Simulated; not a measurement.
**Structure relaxation of BaTiRh6**

Method: DFT PBE, scalar-relativistic, plane waves, PAW.

BaTiRh6 was placed on the sites of a reported ZrTiF6 cell (Fm-3m, No. 225), with Ba in place of Zr, Rh in place of F, at a guessed volume.

Input of the last, converged step (default PAW datasets):

```yaml
crystal:
  lattice:
    - [0.0, 4.8231487848, 4.8231487848]
    - [4.8231487848, 0.0, 4.8231487848]
    - [4.8231487848, 4.8231487848, 0.0]
  atoms:
    - { symbol: Ba, position: [0.0, 0.0, 0.0] }
    - { symbol: Ti, position: [0.5, 0.5, 0.5] }
    - { symbol: Rh, position: [0.2666553268, 0.2666553268, 0.7333446732] }
    - { symbol: Rh, position: [0.7333446732, 0.7333446732, 0.2666553268] }
    - { symbol: Rh, position: [0.7333446732, 0.2666553268, 0.2666553268] }
    - { symbol: Rh, position: [0.2666553268, 0.7333446732, 0.7333446732] }
    - { symbol: Rh, position: [0.2666553268, 0.7333446732, 0.2666553268] }
    - { symbol: Rh, position: [0.7333446732, 0.2666553268, 0.7333446732] }
basis:
  ecutwfc: 420
kpoints:
  mp_grid: { grid: [8, 8, 8] }
hamiltonian:
  xc: pbe
scf:
  occupations: { method: gaussian, width: 0.1 }
output:
  forces: true
  stress: true
  eigenvalues: true
relax:
  adjacent_minimum: "off"
  f_tol: 0.01
  max_steps: 80
  cell: { stress_tol: 0.05 }
```

Launched as:

```bash
dft run input.yaml --threads 1 --pin off --max-ram 2560MiB --backend cpu --events-out ev --progress --plain --runs-dir out
```

The run took 100 s on 1 thread of Oxide Virtual Turin-like Processor (Zen 5) (shared host), peak memory 0.79 GiB.

End of the output:

```
SCF converged after 8 iterations
Free energy (F): -46853.209756 eV
Harris-Foulkes:  -46853.209756 eV  (|F-HF|=2.91e-11)
Internal energy: -46853.122765 eV  (E = F + TS)
E sigma→0 (E₀):  -46853.166260 eV
Entropy (-TS):   -0.086991 eV (-10.874 meV/atom)
Fermi energy:    8.129381 eV
--- Per-component energies (eV) ---
  E_band       = -2057.507969
  E_kinetic    = 3915.201185
  E_local      = -20075.131675  (includes V_loc(G=0)·N_el)
  E_nonlocal   = 2238.395367
  E_hartree    = 7824.728513
  E_xc         = -1586.475545
  E_vxc        = -1914.349154  (∫ρ·V_xc dr)
  E_paw        = -27819.535263  (= ΣΔE_a)
  E_vpaw       = -1871.086660  (= ΣTr[D̂ρ^β])
  E_aug_tail   = 0.005583  (compensation charges beyond the density's cutoff)
  E_ewald      = -11350.310929
  E_smearing   = -0.086991  (= −TS)
  E_closure    =  0.000000  (closes the sum)
  Σ components = -46853.209756   (vs F -46853.209756, Δ=0.00e0)
--- Forces (eV/Å), atoms counted from 1 ---
  atom   1  Ba     0.00000000     0.00000000     0.00000000
  atom   2  Ti     0.00000000     0.00000000     0.00000000
  atom   3  Rh     0.00000000     0.00000000     0.00539027
  atom   4  Rh     0.00000000     0.00000000    -0.00539027
  atom   5  Rh     0.00539027     0.00000000     0.00000000
  atom   6  Rh    -0.00539027     0.00000000     0.00000000
  atom   7  Rh     0.00000000     0.00539027     0.00000000
  atom   8  Rh     0.00000000    -0.00539027     0.00000000
  max |Σ_I F_I| component: 3.40e-18 eV/Å
--- Stress (GPa, compression-positive) ---
       -0.006705       0.000000       0.000000
        0.000000      -0.006705       0.000000
        0.000000       0.000000      -0.006705
  P = ⅓ Tr σ = -0.0067 GPa (-0.067 kbar)
--- Relaxed structure (3 steps of the walk, 3 accepted, 1 SCFs on fresh bases) ---
  F+E_penalty+E_count = -46853.20975566 eV   max|allowed force component| = 5.390e-3 eV/Å   (the final SCF, on the basis selected at the relaxed cell)
  cell:  # Å, volume = 227.8864 Å³
    - [0.000000, 4.848002, 4.848002]
    - [4.848002, 0.000000, 4.848002]
    - [4.848002, 4.848002, 0.000000]
  atoms:
    - { symbol: Ba, position: [0.000000, 0.000000, 0.000000] }
    - { symbol: Ti, position: [0.500000, 0.500000, 0.500000] }
    - { symbol: Rh, position: [0.267680, 0.267680, 0.732320] }
    - { symbol: Rh, position: [0.732320, 0.732320, 0.267680] }
    - { symbol: Rh, position: [0.732320, 0.267680, 0.267680] }
    - { symbol: Rh, position: [0.267680, 0.732320, 0.732320] }
    - { symbol: Rh, position: [0.267680, 0.732320, 0.267680] }
    - { symbol: Rh, position: [0.732320, 0.267680, 0.732320] }
```

Total energies depend on the potentials used, so only differences within one code and one set of settings carry meaning.

The result has space group Fm-3m (No. 225). Ba has 6 Rh at 2.60 Å; Ti has 6 Rh at 2.25 Å; around Rh lie 1 Ti at 2.25 Å and 1 Ba at 2.60 Å.

Against the elements it lies at 1.67 eV/atom. The zero of energy is the elements' standard structures at the same level; no fitted shifts are applied.

For metals, differences of a few meV/atom aren't resolved.

A structure relaxed within its symmetry needn't be a true minimum.